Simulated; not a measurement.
# CdH2: a single-point run

Wanted: a converged single-point run for CdH2, and a check of what comes out. The structure is shown as the input types it. The cell is built on a prototype (fluorite) and needn't be the phase found in nature.

Computed with an electronic-structure code (density functional or hybrid calculation with the settings of its input, plane waves (as first typed), unless a step's input says otherwise).

8 further runs of the same task are left out: 8 that didn't finish.

## (1) The system as given

It takes space group Fm-3m (No. 225, cubic). Conventional cell: a = 5.054 Å, b = 5.054 Å, c = 5.054 Å, α = 90.00°, β = 90.00°, γ = 90.00°. Cd (site symmetry m-3m) has 8 H at 2.19 Å as nearest neighbours. Around H (site symmetry -43m) lie 4 Cd at 2.19 Å.

Structure file:

```cif
data_structure
_symmetry_space_group_name_H-M 'Fm-3m'
_symmetry_Int_Tables_number 225
_cell_length_a 5.0543
_cell_length_b 5.0543
_cell_length_c 5.0543
_cell_angle_alpha 90.000
_cell_angle_beta 90.000
_cell_angle_gamma 90.000
_cell_volume 129.12
loop_
_atom_site_label
_atom_site_type_symbol
_atom_site_symmetry_multiplicity
_atom_site_Wyckoff_symbol
_atom_site_fract_x
_atom_site_fract_y
_atom_site_fract_z
_atom_site_occupancy
Cd1 Cd 4 a 0.00000 0.00000 0.00000 1
H1 H 8 c 0.25000 0.75000 0.75000 1
```

## (2) The calculation

The input, input.yaml:

```yaml
crystal:
  lattice:
    - [0.0, 2.5271675575, 2.5271675575]
    - [2.5271675575, 0.0, 2.5271675575]
    - [2.5271675575, 2.5271675575, 0.0]
  atoms:
    - { symbol: Cd, position: [0.0, 0.0, 0.0] }
    - { symbol: H, position: [0.25, 0.25, 0.25] }
    - { symbol: H, position: [0.75, 0.75, 0.75] }
kpoints:
  mp_grid: { grid: [6, 6, 6] }
hamiltonian:
  xc: pbe
scf:
  occupations: { method: fermi_dirac, width: 0.02 }
  n_extra_bands: 4
  mixing: { beta: 0.005 }
  max_iter: 62
output:
  forces: true
  stress: true
  eigenvalues: true
```

Launch:

```bash
> dft run input.yaml --threads 4 --pin off --max-ram 3686MiB --backend cpu --events-out ev --progress --plain --runs-dir out
```

Standard output, shortened:

```text
Warning: RAYON_NUM_THREADS=4 ignored (pool sized by the plan → 4); use --threads N
scf.n_extra_bands = 4 over 11 filled bands (N_el = 22.0): the run solves 15 bands
[...]
Pseudopotentials: kind: paw
Pseudopotential: Cd, paw, valence charge 20, recommended cutoff 420 eV (normal), Cd.paw
Pseudopotential: H, paw, valence charge 1, recommended cutoff 420 eV (normal), H.paw
Functional definition: PBE
[...]
Crystal: 3 atoms, lattice volume = 32.280 Å³
Basis set: ecut = 420 eV, 609 PW (Γ), exchange–correlation on 48×48×48 points (8 copies of the dense FFT grid, shifted against one another)
Bands: 15, of which v1, the nominal top of the filled ones, is band 11 counted from 1 (10 counted from 0)
Symmetry: 48 space group operations
Space group: Fm-3m (ITA 225), of the structure as read, at distance tolerance 3.2e-5 Å
k-points: 16 of 216
[...]
SCF iter   1: F=—  HF=-8284.529940 eV  |F-HF|=—  |Δ(HF+E_count)|=         —  Δρ=2.91e-3  dr2=2.15e-3  ethr=1.77e-3  ⟨swp⟩=5.4  Hψ=1194  notcnv=0
[...]
SCF iter   9: F=-8284.530279 eV  HF=-8284.530279 eV  |F-HF|=2.10e-8  |Δ(HF+E_count)|=   1.39e-6  Δρ=6.24e-6  dr2=8.51e-9  ethr=4.55e-10  ⟨swp⟩=2.6  Hψ=906  notcnv=0
[...]
Following the negative reading down, search 1: the free energy F (with its fill's electron-count term) along its direction. At the converged state itself: F - F(close) = -9.095e-11 eV
  point 1 (+, 4.0e-4 eV away): F - F(close) = +1.017e-3 eV
  point 2 (-, 4.0e-4 eV away): F - F(close) = +1.017e-3 eV
The SCF converged. Along the directions that its mixing steps explored, a Ritz value of the dielectric operator 1 − χ₀K read negative at each of the last 4 readings (its real part and the size of its imaginary part sum to between -1255 and -69).
The result is that of the SCF whose close was followed: no lower state was reached; 0 iterations were spent on what was left
SCF converged after 9 iterations
Free energy (F): -8284.530279 eV
[...]
E sigma→0 (E₀):  -8284.529580 eV
Entropy (-TS):   -0.001398 eV (-0.466 meV/atom)
Fermi energy:    9.703647 eV
[...]
--- Forces (eV/Å), atoms counted from 1 ---
  atom   1  Cd     0.00000000    -0.00000000     0.00000000
  atom   2  H     -0.00000000     0.00000000     0.00000000
  atom   3  H     -0.00000000     0.00000000    -0.00000000
[...]
--- Stress (GPa, compression-positive) ---
        1.407848      -0.000000       0.000000
       -0.000000       1.407848       0.000000
        0.000000       0.000000       1.407848
  P = ⅓ Tr σ = 1.4078 GPa (14.078 kbar)
--- Band table (eV; the first three rows and the last of 16) ---
  k-point 0: bands = ["-93.0570", "-54.1242", "-54.1242", "-54.1242", "-0.0373", "0.8230", "0.8230", "0.8230", "1.0883", "1.0883", "9.8545", "20.1218", "20.1218", "20.1218", "20.1929"]
[...]
```

Caution: the run may have ended on a state that is not the lowest.

Wall time 3.6 s (4 threads of an x86-64 CPU, shared host); peak memory 0.32 GiB.

## (3) Checking the result

This run ends as converged, with warnings (negative dielectric reading). Convergence says nothing about whether the input makes sense.

Look at the input: scf.mixing.beta is 0.005. The risk: mixing too weak. Here it converged all the same; such a setting changes the road, not the converged state.

To check: delete scf.mixing.beta (the default then holds).

## (4) A check with that setting changed

Besides the cure, the input differs in scf.max_iter.

Edit input.yaml of step 2 so:

```diff
@@ -16,4 +16,2 @@
   n_extra_bands: 4
-  mixing: { beta: 0.005 }
-  max_iter: 62
 output:
```

Launch:

```bash
> dft run input.yaml --threads 4 --pin off --max-ram 3686MiB --backend cpu --events-out ev --progress --plain --runs-dir out
```

From the output:

```text
[...]
Basis set: ecut = 420 eV, 609 PW (Γ), exchange–correlation on 48×48×48 points (8 copies of the dense FFT grid, shifted against one another)
[...]
k-points: 16 of 216
[...]
SCF iter   1: F=—  HF=-8284.529940 eV  |F-HF|=—  |Δ(HF+E_count)|=         —  Δρ=2.91e-3  dr2=2.15e-3  ethr=1.77e-3  ⟨swp⟩=5.4  Hψ=1194  notcnv=0
preconditioner: auto → LDOS  [insulator: Δε(μ)=0.063 eV  Ē_g=13.446 eV  σ=0.020 eV  W_gap=0.60  n_scr=14 (ndim 8)  ℏωp=24.5 eV  f_vac=0.044  D(μ)=0.93/eV (n_scr^D=8)  ε∞_Penn≈4.3  β→1.0]
SCF iter   2: F=—  HF=-8284.530235 eV  |F-HF|=—  |Δ(HF+E_count)|=   2.95e-4  Δρ=1.12e-3  dr2=2.55e-4  ethr=9.78e-6  ⟨swp⟩=2.0  Hψ=498  notcnv=0
[...]
SCF iter   5: F=-8284.530279 eV  HF=-8284.530279 eV  |F-HF|=6.95e-8  |Δ(HF+E_count)|=   1.12e-7  Δρ=8.36e-6  dr2=1.37e-8  ethr=1.60e-8  ⟨swp⟩=2.1  Hψ=362  notcnv=0
SCF iter   6: F=-8284.530279 eV  HF=-8284.530279 eV  |F-HF|=7.82e-11  |Δ(HF+E_count)|=   8.14e-8  Δρ=4.99e-7  dr2=7.40e-11  ethr=6.24e-11  ⟨swp⟩=1.9  Hψ=788  notcnv=0
[...]
SCF converged after 6 iterations
Free energy (F): -8284.530279 eV
[...]
E sigma→0 (E₀):  -8284.529580 eV
[...]
Fermi energy:    9.703686 eV
[...]
  P = ⅓ Tr σ = 1.4079 GPa (14.079 kbar)
[...]
```

It took 1.4 s on 4 threads of an x86-64 CPU, shared host; peak memory 0.3 GiB.

```csv
run,ending,energy change,pressure (GPa),gap (eV),force (eV/Å),cycles,time
first try,converged,0.0 meV/atom,1.4,0.00,0.00,9,3.6 s
second try,converged,0,1.4,0.00,0.00,6,1.4 s
```

## (5) Summary of results

| quantity | value |
| --- | --- |
| first try | converged, 9 SCF cycles |
| setting under test | mixing.beta 0.005 |
| second try | converged, 6 SCF cycles |
| energy (zero set by the potentials) | -8284.5303 eV |
| pressure | 1.41 GPa |
| gap on the mesh | none (metal on this mesh) |
| largest force | 0.000 eV/Å |

Both runs end at the same energy: the doubtful setting did not spoil the result here, but it cost 9 cycles against 6.
